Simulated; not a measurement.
All numbers below come from DFT PBE, scalar-relativistic, plane waves, PAW. Settings: cutoff 420 eV, Γ-centred meshes spaced at most about 0.3 Å⁻¹, and about 0.25 Å⁻¹ or finer for metals (2π included), Gaussian smearing. No spin polarisation.

All energies are static (0 K, no zero-point motion).

Question: Which of these relaxed structures of AlB₃P₄ is the lowest in energy?
1.

```cif
data_structure
_symmetry_space_group_name_H-M 'P3m1'
_symmetry_Int_Tables_number 156
_cell_length_a 3.3375
_cell_length_b 3.3375
_cell_length_c 11.4063
_cell_angle_alpha 90.000
_cell_angle_beta 90.000
_cell_angle_gamma 120.000
_cell_volume 110.03
loop_
_atom_site_label
_atom_site_type_symbol
_atom_site_symmetry_multiplicity
_atom_site_Wyckoff_symbol
_atom_site_fract_x
_atom_site_fract_y
_atom_site_fract_z
_atom_site_occupancy
Al1 Al 1 b 0.33333 0.66667 0.50437 1
B1 B 1 b 0.33333 0.66667 0.00183 1
B2 B 1 c 0.66667 0.33333 0.23244 1
B3 B 1 c 0.66667 0.33333 0.76990 1
P1 P 1 b 0.33333 0.66667 0.17682 1
P2 P 1 b 0.33333 0.66667 0.71374 1
P3 P 1 c 0.66667 0.33333 0.40571 1
P4 P 1 c 0.66667 0.33333 0.94519 1
```

2.

```cif
data_structure
_symmetry_space_group_name_H-M 'Pmm2'
_symmetry_Int_Tables_number 25
_cell_length_a 3.3471
_cell_length_b 6.8141
_cell_length_c 4.8381
_cell_angle_alpha 90.000
_cell_angle_beta 90.000
_cell_angle_gamma 90.000
_cell_volume 110.34
loop_
_atom_site_label
_atom_site_type_symbol
_atom_site_symmetry_multiplicity
_atom_site_Wyckoff_symbol
_atom_site_fract_x
_atom_site_fract_y
_atom_site_fract_z
_atom_site_occupancy
Al1 Al 1 c 0.50000 0.00000 0.50080 1
B1 B 2 g 0.00000 0.73158 0.00075 1
B2 B 1 d 0.50000 0.50000 0.50623 1
P1 P 2 h 0.50000 0.72037 0.76958 1
P2 P 1 b 0.00000 0.50000 0.26820 1
P3 P 1 a 0.00000 0.00000 0.18410 1
```

Answer: 2. The other, cell 1, lies 36 meV/atom higher. Forms: cell 2 Pmm2; cell 1 P3m1. Counting P atoms around Al and B (those within 1.25 times the shortest such distance or 1.15 times the sum of covalent radii, 1.27 where that leaves under three): cell 2 has Al 4, B 4; cell 1 has Al 4, B 4. Both come from invented guesses. The lowest form computed isn't among them: it has Al and B ordered on zinc blende sites, space group P-4m2 (No. 115), 13.8 Å³/atom and lies 13 meV/atom below the best shown.

Cells relaxed within their symmetry can be saddle points. Some structure types and database cells were kept out of the candidates from the start, so a known form may be missing.
